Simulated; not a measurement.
## F started in the widest void in cubic perovskite KTaO3, 41 atoms, charge 0

Method: DFT, PBEsol, PAW, plane waves.

Command:

```sh
dft run in.yaml --threads 8 --pin off --max-ram 17100MiB --runs-dir r --events-out ev --progress --plain
```

The input less its lattice and atoms (starting moments on atoms near the defect: 1 μB in all):

```yaml
crystal:
  symmetry: { detect: false }
kpoints:
  mp_grid: { grid: [1, 1, 1], shift: [0.25, 0.25, 0.25] }
hamiltonian:
  xc: pbesol
magnetization:
  spin_polarized: true
scf:
  occupations: { method: fermi_dirac, width: 0.01 }
relax:
  f_tol: 0.03
  max_steps: 80
  escape_saddle: false
  adjacent_minimum: "off"
output:
  forces: true
  eigenvalues: true
  populations: true
  write_density: true
  write_potential: true
  elf: true
  volumetric_format: npy
```

Start:

```
K Ta O F
1.0
     7.97088    0.00000    0.00000
     0.00000    7.97088    0.00000
     0.00000    0.00000    7.97088
K Ta O F
8 8 24 1
Cartesian
  7.9241 7.9570 7.9660
  7.9643 0.0169 3.9744
  7.9372 3.9834 0.0220
  0.0087 3.9965 3.9822
  3.9883 0.0308 0.0196
  4.0170 0.0102 3.9823
  4.0162 3.9758 7.9605
  3.9850 3.9692 3.9938
  1.9770 1.9709 1.9984
  1.9583 1.9968 5.9597
  1.9772 5.9911 2.0442
  1.9969 6.0131 6.0075
  5.9601 1.9980 1.9717
  5.9431 2.0150 5.9941
  5.9843 5.9840 1.9821
  5.9865 5.9882 5.9734
  1.9887 1.9858 0.0057
  1.9855 2.0140 3.9862
  1.9996 5.9989 7.9576
  2.0121 6.0386 4.0070
  5.9671 2.0046 7.9653
  6.0015 1.9894 3.9956
  5.9504 5.9655 0.0014
  5.9841 5.9926 3.9998
  7.9611 1.9999 1.9823
  0.0161 1.9405 5.9887
  0.0478 5.9606 1.9878
  7.9610 5.9730 6.0089
  3.9804 1.9939 1.9465
  3.9676 1.9903 5.9572
  3.9999 5.9817 2.0216
  3.9627 5.9992 5.9936
  1.9989 7.9377 2.0045
  1.9875 7.9615 5.9978
  1.9862 3.9940 1.9863
  1.9595 3.9996 5.9718
  5.9558 0.0030 1.9449
  5.9616 0.0001 5.9772
  5.9975 3.9870 1.9950
  5.9758 3.9979 5.9796
  1.9857 4.0153 3.9780
```

Steps:

| step | energy less the first (eV) | largest force component (eV/Å) |
| --- | --- | --- |
| start | 0.000 | 4.467 |
| 1 | -1.949 | 1.348 |
| 2 | -2.374 | 0.465 |
| 3 | -2.459 | 0.303 |
| 4 | -2.483 | 0.309 |
| 5 | -2.618 | 0.737 |
| 6 | -2.816 | 1.045 |
| 7 | -3.090 | 0.726 |
| 8 | -3.272 | 0.538 |
| 9 | -3.363 | 0.392 |
| 10 | -3.400 | 0.226 |
| 11 | -3.411 | 0.435 |
| 12 | -3.438 | 0.087 |
| 13 | -3.438 | 0.109 |
| 14 | -3.440 | 0.035 |
| 15 | -3.440 | 0.009 |

A structure on the way, about -3.27 eV from the start:

```xyz
41
Lattice="7.9709 0.0000 0.0000 0.0000 7.9709 0.0000 0.0000 0.0000 7.9709" Properties=species:S:1:pos:R:3 pbc="T T T"
K     0.0253    0.0164    0.0307
K     7.9407    7.9688    4.0310
K     7.9133    3.9911    7.9312
K     7.7558    4.0000    4.0991
K     3.9554    0.0124    0.0310
K     4.0055    7.9618    4.0275
K     4.0324    3.9929    7.9352
K     4.1958    4.0021    4.0968
Ta    1.9856    2.0594    2.0661
Ta    1.9896    1.9544    6.0108
Ta    1.9869    6.0396    2.0359
Ta    1.9916    5.9658    5.9982
Ta    5.9715    1.9939    2.0257
Ta    5.9733    1.9865    6.0233
Ta    5.9742    5.9826    2.0216
Ta    5.9770    6.0023    6.0242
O     1.9889    1.9421    0.0242
O     1.9912    1.7055    4.0481
O     1.9864    6.0520    7.9614
O     1.9868    6.1686    4.0076
O     5.9763    1.9804    0.0479
O     5.9724    1.9977    4.0261
O     5.9732    6.0115    0.0376
O     5.9757    5.9945    4.0154
O     0.0041    2.0400    2.0621
O     7.9572    2.0051    6.0086
O     0.0022    5.9742    2.0372
O     7.9554    5.9751    5.9915
O     3.9752    2.0489    2.0579
O     3.9925    1.9935    6.0130
O     3.9752    5.9697    2.0370
O     3.9905    5.9850    5.9888
O     1.9902    0.0153    1.9295
O     1.9838    7.9663    6.0808
O     1.9834    4.0258    1.3761
O     1.9937    3.9871    5.9615
O     5.9723    0.0151    2.0265
O     5.9795    0.0073    6.0183
O     5.9786    4.0005    2.0097
O     5.9698    3.9927    6.0508
F     1.9898    3.8377    3.2956
```

End:

```
K Ta O F
1.0
     7.97088    0.00000    0.00000
     0.00000    7.97088    0.00000
     0.00000    0.00000    7.97088
K Ta O F
8 8 24 1
Direct
  0.99930 0.00384 0.00346
  0.99391 0.99848 0.50305
  0.99376 0.50332 0.99803
  0.97656 0.50986 0.50969
  0.49945 0.00369 0.00331
  0.50495 0.99845 0.50278
  0.50504 0.50305 0.99800
  0.52306 0.51004 0.50991
  0.24855 0.25668 0.25594
  0.24926 0.24754 0.75686
  0.24933 0.75770 0.24748
  0.24993 0.74835 0.74817
  0.74857 0.25414 0.25387
  0.74926 0.25322 0.75433
  0.74934 0.75456 0.25293
  0.74988 0.75563 0.75531
  0.24979 0.24279 0.00539
  0.24949 0.18616 0.51616
  0.24935 0.76228 0.99515
  0.24936 0.75469 0.49725
  0.74980 0.25345 0.00599
  0.74986 0.25358 0.50509
  0.74938 0.75518 0.00272
  0.74939 0.75583 0.50259
  0.00120 0.25875 0.25833
  0.99880 0.25204 0.75571
  0.99881 0.75601 0.25184
  0.99834 0.75034 0.75005
  0.49845 0.25898 0.25862
  0.50044 0.25176 0.75582
  0.50036 0.75617 0.25155
  0.50033 0.75022 0.74994
  0.24968 0.00575 0.24245
  0.24939 0.99538 0.76205
  0.24943 0.51661 0.18508
  0.24939 0.49755 0.75402
  0.74978 0.00628 0.25318
  0.74941 0.00299 0.75490
  0.74979 0.50539 0.25330
  0.74942 0.50287 0.75557
  0.24999 0.43421 0.43280
```

The run converged.

Time: 2.4 min of wall time on 8 threads of a Neoverse-V2 processor, on a host shared with other runs; peak host memory 1.5 GiB.

Q: How much energy did the relaxation gain, and which atom moved most?

A: 3.44 eV in 15 steps, from a start with small random displacements (neighbours that lie too close to an added atom are first pushed off) (the gain also holds any tilting of the ideal host); atom 41 (F) moved 0.77 Å, the median atom 0.06 Å (drift of the whole cell removed).

The moment started at 1 μB and ended at 1.0 μB; no other spin state is shown. The one k point has no symmetry partners, which can distort the end along one axis.
